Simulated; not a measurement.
Trial structure of Al₃InSb₄, not yet relaxed:

```cif
data_structure
_symmetry_space_group_name_H-M 'I-42m'
_symmetry_Int_Tables_number 121
_cell_length_a 5.7765
_cell_length_b 5.7765
_cell_length_c 11.5530
_cell_angle_alpha 90.000
_cell_angle_beta 90.000
_cell_angle_gamma 90.000
_cell_volume 385.50
loop_
_atom_site_label
_atom_site_type_symbol
_atom_site_symmetry_multiplicity
_atom_site_Wyckoff_symbol
_atom_site_fract_x
_atom_site_fract_y
_atom_site_fract_z
_atom_site_occupancy
Al1 Al 2 b 0.50000 0.50000 0.00000 1
Al2 Al 4 d 0.50000 0.00000 0.25000 1
In1 In 2 a 0.00000 0.00000 0.00000 1
Sb1 Sb 8 i 0.75000 0.75000 0.12500 1
```

Method: DFT PBE, scalar-relativistic, plane waves, PAW. Settings: cutoff 420 eV, Γ-centred mesh 4×4×4 on the computed 8-atom cell, Gaussian smearing of 0.10 eV; no spin polarisation.

Energies over the elements count from the elements' standard structures at the same level, with no fitted energy shifts.

Task: How far from equilibrium is it?

Result: The pressure is 23.7 GPa (the mean over three directions, positive in compression), the largest force is 2.00 eV/Å, and the energy is +0.31 eV/atom against the elements. The shortest distance is 2.50 Å.

Task: Is it a good guess?

Result: A rough one: relaxing gains about 0.47 eV/atom in 11 ionic steps and ends at −0.158 eV/atom on the finer mesh. The symmetry stays I-42m (No. 121). The volume per atom grows by 31.0 %, from 24.1 to 31.6 Å³. The shortest distance goes from 2.50 Å (Al–Sb and In–Sb) to 2.69 Å (Al–Sb). Conventional cell: a = 6.322 Å, c = 12.634 Å. Al on a site of symmetry -42m is surrounded by 4 Sb at 2.69 Å; In is surrounded by 4 Sb at 2.85 Å; Sb is surrounded by 3 Al at 2.69–2.71 Å and 1 In at 2.85 Å; 1 more site not described.

The last run used a 6×6×6 mesh for its 8-atom cell and Gaussian smearing of 0.02 eV. These runs have no spin–orbit coupling, which can matter for Sb. The relaxation can't lower the symmetry of the start, and the grade says only how near the guess is to its own end. A later test with randomly moved atoms came back to the same energy, though modes that don't fit the test's cell weren't probed.

Wall times with 8 atoms in the input, where recorded: PBE single point, 4.5 s; PBE cell relaxation (2 runs), 39 to 59 s each. They ran on one thread of AMD EPYC 9R45 (Zen 5). Launch command: `dft run input.yaml --threads 1 --pin off --max-ram 2560MiB --backend cpu --events-out ev --progress --plain --runs-dir out`. The times give a sense of scale, and aren't a controlled comparison. The hosts were shared, and the program was a development build.
